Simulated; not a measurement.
Formation energy of perovskite-structured LaTiO3

The computed numbers are results of PBE with spin–orbit coupling (two-component spinors) in a plane-wave PAW code at 420 eV, Γ-centred 8×8×8 mesh, 0.05 eV Gaussian smearing. The datasets are the program's generated set soft_2.

The start was a prototype's sites filled with these elements; the Crystallography Open Database holds the compound in this structure. The ideal cubic cell shuts out tilts of the octahedra, which such structures often take.

The structure is cubic, space group Pm-3m (No. 221). The conventional cell has a = 3.954 Å, b = 3.954 Å, c = 3.954 Å, α = 90.00°, β = 90.00°, γ = 90.00°. Around La (site symmetry m-3m) lie 12 O at 2.80 Å. Around Ti (site symmetry m-3m) lie 6 O at 1.98 Å. O (site symmetry 4/mmm) is surrounded by 2 Ti at 1.98 Å. (Shells end 15 % past the nearest neighbour.)

The elements were computed in their standard states (gases as isolated molecules) with the same datasets, cutoff and functional. Total energies depend on the potentials used, so only differences within one code and one set of settings carry meaning.

Energy of the relaxed cell (5 atoms, smearing extrapolated to zero): -10465.895 eV. Elements, in eV/atom: La -6255.409, Ti -2499.736, O -564.970.

Question: What is the formation energy?

Answer: [-10465.895 − (1 × -6255.409 + 1 × -2499.736 + 3 × -564.970)] / 5 = -3.17 eV/atom, or -306 kJ per mole of atoms.

The value is for 0 K, without zero-point energy and without any correction for the binding of gas molecules. Uncorrected semilocal values for oxides, chalcogenides and halides often miss by tenths of an eV an atom. A negative value shows stability against the elements alone, not against other compounds or structures.

With 41 valence electrons in the calculation's cell and no magnetic order, the Kramers pairs of bands, two electrons each, can't all be full or empty: band theory demands a metal. (Only strong correlation, outside this picture, could make a Mott insulator of it.)

The starting moments died out; a magnetic state reached from other starts isn't excluded. No antiparallel order was tried, and in such compounds it can hold moments and open a gap where a parallel start collapses.

Timing: the run behind this (5 atoms in its input, 2 SCF iterations) needed 61 s on 4 threads of Intel Xeon Platinum 8488C (Sapphire Rapids), with a peak memory of 1.5 GiB. The command was `dft run input.yaml --threads 4 --pin off --max-ram 8192MiB --backend cpu --events-out ev --progress --plain --runs-dir out`. The host was shared, and the program was a development build.
